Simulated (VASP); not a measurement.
# MgF2 in VASP: relaxing the cell with several functionals, part 2 of 2

The system is MgF2 built on the fluorite prototype, a generated structure that needn't be the ground state.

VASP 6.6.1, plane waves, PAW. The steps go on from the part before.

### 4 LDA: cell and atoms

INCAR

```
ENCUT = 600.000000
SIGMA = 0.020000
EDIFF = 1.00e-07
EDIFFG = -5.00e-03
GGA = CA
PREC = Accurate
IBRION = 2
ISIF = 3
ISMEAR = -1
NBANDS = 15
NELM = 120
NSW = 40
LASPH = .TRUE.
LCHARG = .FALSE.
LWAVE = .FALSE.
LREAL = .FALSE.
```

KPOINTS

```
KPOINTS created by Atomic Simulation Environment
0
Gamma
8 8 8
0 0 0
```

POSCAR

```
Mg F
 1.0000000000000000
    -0.0000000000000000    2.4992912633663296    2.4992912633663296
     2.4992912633663296   -0.0000000000000000    2.4992912633663296
     2.4992912633663296    2.4992912633663296   -0.0000000000000000
 Mg  F
   1   2
Cartesian
 -0.0000000000000000  0.0000000000000000 -0.0000000000000000
  1.2496456316831648  1.2496456316831648  1.2496456316831648
  3.7489368950494950  3.7489368950494950  3.7489368950494950
```

Potentials: the recommended LDA PAW datasets, 16 valence electrons in the neutral cell.

Command:

```sh
$ mpirun -np 1 vasp_std
```

The first run moved the cell so far that it was started again from its end, on a fresh basis. The second run's POSCAR:

```
Mg F
 1.0000000000000000
    -0.0000000000000000    2.4066017457613369    2.4066017457613369
     2.4066017457613369   -0.0000000000000000    2.4066017457613369
     2.4066017457613369    2.4066017457613369    0.0000000000000000
 Mg  F
   1   2
Cartesian
  0.0000000000000000  0.0000000000000000  0.0000000000000000
  1.2033008728806684  1.2033008728806684  1.2033008728806684
  3.6099026186420051  3.6099026186420051  3.6099026186420051
```

The files below are the second run's.

Standard output, without the iteration lines:

```text
POSCAR found type information on POSCAR MgF
 POSCAR found :  2 types and       3 ions
 LDA part: xc-table for (Slater(with rela. corr.)+CA(PZ))
 , standard interpolation
 POSCAR, INCAR and KPOINTS ok, starting setup
 FFT: planning ... GRIDC
 FFT: planning ... GRID_SOFT
 FFT: planning ... GRID
 WAVECAR not read
 WARNING: random wavefunctions but no delay for mixing, default for NELMDL
 entering main loop
 curvature:   0.00 expect dE= 0.000E+00 dE for cont linesearch  0.000E+00
 search vector abs. value=  0.383E-04
 bond charge predicted
 reached required accuracy - stopping structural energy minimisation
```

OSZICAR:

```text
N       E                     dE             d eps       ncg     rms          rms(c)
DAV:   1     0.696191699962E+02    0.69619E+02   -0.99505E+03   942   0.113E+03
DAV:   2    -0.161375140211E+02   -0.85757E+02   -0.81638E+02  1143   0.252E+02
DAV:   3    -0.185241052513E+02   -0.23866E+01   -0.23845E+01  1017   0.388E+01
DAV:   4    -0.185317372311E+02   -0.76320E-02   -0.76319E-02  1052   0.253E+00
DAV:   5    -0.185317672688E+02   -0.30038E-04   -0.30038E-04  1094   0.147E-01    0.674E+00
DAV:   6    -0.172547144247E+02    0.12771E+01   -0.27333E+00  1003   0.161E+01    0.193E+00
DAV:   7    -0.172164424630E+02    0.38272E-01   -0.40374E-02   961   0.175E+00    0.123E+00
DAV:   8    -0.171980502960E+02    0.18392E-01   -0.19861E-02  1031   0.165E+00    0.178E-01
DAV:   9    -0.171978340547E+02    0.21624E-03   -0.92063E-04  1066   0.295E-01    0.510E-02
DAV:  10    -0.171978761285E+02   -0.42074E-04   -0.28388E-05   975   0.567E-02    0.614E-03
DAV:  11    -0.171978758561E+02    0.27243E-06   -0.24194E-06  1129   0.154E-02    0.527E-03
DAV:  12    -0.171978756824E+02    0.17373E-06   -0.23843E-07  1024   0.474E-03    0.185E-03
DAV:  13    -0.171978756377E+02    0.44679E-07   -0.15517E-07   645   0.405E-03
   1 F= -.17197876E+02 E0= -.17197876E+02  d E =-.171979E+02
       N       E                     dE             d eps       ncg     rms          rms(c)
DAV:   1    -0.171981920404E+02   -0.31636E-03   -0.42476E-03   905   0.669E-01    0.140E-01
DAV:   2    -0.171978978765E+02    0.29416E-03   -0.78314E-04   954   0.274E-01    0.190E-02
DAV:   3    -0.171978939102E+02    0.39663E-05   -0.15177E-05   912   0.339E-02    0.877E-03
DAV:   4    -0.171978917212E+02    0.21890E-05   -0.13441E-06  1094   0.126E-02    0.201E-03
DAV:   5    -0.171978916769E+02    0.44280E-07   -0.97408E-08   719   0.264E-03
   2 F= -.17197892E+02 E0= -.17197892E+02  d E =-.160392E-04
```

OUTCAR, selected sections:

```text
k-points           NKPTS =     29   k-points in BZ     NKDIM =     29   number of bands    NBANDS=     15

   NELECT =      16.0000    total number of electrons

   dimension x,y,z NGX =    28 NGY =   28 NGZ =   28
   dimension x,y,z NGXF=    56 NGYF=   56 NGZF=   56

  energy-cutoff  :      600.00
  volume of cell :       27.91
      direct lattice vectors                 reciprocal lattice vectors
    -0.000000000  2.407691891  2.407691891    -0.207667768  0.207667768  0.207667768
     2.407691891 -0.000000000  2.407691891     0.207667768 -0.207667768  0.207667768
     2.407691891  2.407691891 -0.000000000     0.207667768  0.207667768 -0.207667768

 k-points in reciprocal lattice and weights: KPOINTS created by Atomic Simulation Env
   0.00000000  0.00000000  0.00000000       0.002
   0.12500000  0.00000000  0.00000000       0.016
   0.25000000  0.00000000  0.00000000       0.016
   0.37500000  0.00000000  0.00000000       0.016
   0.50000000  0.00000000  0.00000000       0.008
   0.12500000  0.12500000  0.00000000       0.012
   0.25000000  0.12500000  0.00000000       0.047
   0.37500000  0.12500000  0.00000000       0.047
[... 21 more k-points ...]

 E-fermi :   0.9086

 k-point     1 :       0.0000    0.0000    0.0000
  band No.  band energies     occupation
      1     -21.1294      2.00000
      2     -18.7269      2.00000
      3      -2.6863      2.00000
      4      -2.6863      2.00000
      5      -2.6863      2.00000
      6      -0.3729      2.00000
      7      -0.3729      2.00000
      8      -0.3729      2.00000
      9       6.9888      0.00000
     10      15.3220      0.00000
     11      15.3220      0.00000
     12      15.3220      0.00000
     13      18.7929      0.00000
     14      18.7929      0.00000
     15      22.4342      0.00000

 k-point     2 :       0.1250    0.0000    0.0000
  band No.  band energies     occupation
      1     -21.0310      2.00000
      2     -18.8152      2.00000
      3      -2.6796      2.00000
      4      -2.6303      2.00000
      5      -2.6303      2.00000
      6      -0.7032      2.00000
      7      -0.5054      2.00000
      8      -0.5054      2.00000
      9       7.5591      0.00000
     10      14.8522      0.00000
     11      15.6037      0.00000
     12      15.6037      0.00000
     13      18.8845      0.00000
     14      18.8845      0.00000
     15      23.3049      0.00000

 k-point     3 :       0.2500    0.0000    0.0000
  band No.  band energies     occupation
      1     -20.7543      2.00000
      2     -19.0654      2.00000
      3      -2.6653      2.00000
      4      -2.4608      2.00000
      5      -2.4608      2.00000
      6      -1.3952      2.00000
      7      -0.8557      2.00000
      8      -0.8557      2.00000
      9       8.9310      0.00000
     10      14.0306      0.00000
     11      16.3902      0.00000
     12      16.3902      0.00000
     13      19.0419      0.00000
     14      19.0419      0.00000
     15      23.7535      0.00000

 k-point     4 :       0.3750    0.0000    0.0000
  band No.  band energies     occupation
      1     -20.3508      2.00000
      2     -19.4396      2.00000
      3      -2.6176      2.00000
      4      -2.1758      2.00000
      5      -2.1758      2.00000
      6      -2.0313      2.00000
      7      -1.3158      2.00000
      8      -1.3158      2.00000
      9      10.5414      0.00000
     10      13.2460      0.00000
     11      17.4739      0.00000
     12      17.4739      0.00000
     13      18.9917      0.00000
     14      18.9917      0.00000
     15      23.1703      0.00000

[... the tables of k-points 5 to 29 left out ...]

  Total       -0.0043792     -0.0043792     -0.0043792     -0.0000000     -0.0000000      0.0000000
  in kB       -0.2513463     -0.2513463     -0.2513463     -0.0000000     -0.0000000      0.0000000
  external PRESSURE =      -0.2513463 kB  Pullay stress =       0.0000000 kB

 POSITION                                       TOTAL-FORCE (eV/Angst)
 -----------------------------------------------------------------------------------
      4.81538      2.40769      2.40769        -0.000000     -0.000000     -0.000000
      1.20385      1.20385      1.20385         0.000000      0.000000      0.000000
      3.61154      3.61154      3.61154        -0.000000      0.000000     -0.000000
 -----------------------------------------------------------------------------------
    total drift:                                0.000000      0.000000      0.000000

  FREE ENERGIE OF THE ION-ELECTRON SYSTEM (eV)
  ---------------------------------------------------
  free  energy   TOTEN  =       -17.1978916769 eV

  energy  without entropy=      -17.1978916769  energy(sigma->0) =      -17.19789168
```

CONTCAR

```
Mg F
   1.00000000000000
    -0.0000000000000000    2.4076918913205891    2.4076918913205891
     2.4076918913205891   -0.0000000000000000    2.4076918913205891
     2.4076918913205891    2.4076918913205891   -0.0000000000000000
  Mg              F
     1     2
Direct
     0.0000000000000000    1.0000000000000000    1.0000000000000000
     0.2500000000000000    0.2500000000000000    0.2500000000000000
     0.7500000000000000    0.7500000000000000    0.7500000000000000

  0.00000000E+00  0.00000000E+00  0.00000000E+00
  0.00000000E+00  0.00000000E+00  0.00000000E+00
  0.00000000E+00  0.00000000E+00  0.00000000E+00
```

Hardware: 1 MPI rank of Intel Xeon Platinum 8488C, shared host.

Step by step:

```tsv
step	energy change (meV/atom)	largest force (eV/Å)	pressure (GPa)	volume (Å³/atom)
1	0.0	0.0000	0.16	9.292
2	0.0	0.0000	-0.03	9.305
```

|  | before | after | change |
| --- | --- | --- | --- |
| a (Å) | 4.999 | 4.815 | -3.67 % |
| volume (Å³/atom) | 10.408 | 9.305 | -10.60 % |
| shortest distance (Å) | 2.164 | 2.085 | -3.67 % |
| space group | Fm-3m | Fm-3m | same |

### 5 What came out

What follows sums up all 2 parts.

| level | a (Å) | volume (Å³/atom) | space group | unnamed code: volume (Å³/atom) |
| --- | --- | --- | --- | --- |
| PBE | 4.982 | 10.304 | Fm-3m | 10.408 |
| PBEsol | 4.922 | 9.938 | Fm-3m | 10.030 |
| LDA | 4.815 | 9.305 | Fm-3m | 9.539 |

The PBE run changed the volume by +40.4 % from its own start of 7.34 Å³/atom. The volume spreads over 10.7 %, from LDA to PBE. LDA's volume lies 9.7 % below PBE's. The two programs differ by at most 2.52 % in volume, much less than the spread of the functionals. Datasets and cutoffs are each program's own. VASP's cell holds 16 valence electrons and the unnamed code's 24. LDA means the Perdew–Zunger form in VASP and the Perdew–Wang form in the unnamed code.

Wall times with 3 atoms in the input: PBEsol relaxation, 24 s; LDA relaxation, 26 s; PBE relaxation, 43 s. They ran on one MPI rank of Intel Xeon Platinum 8488C. The times give a sense of scale, and aren't a controlled comparison. The machines were shared with other jobs.
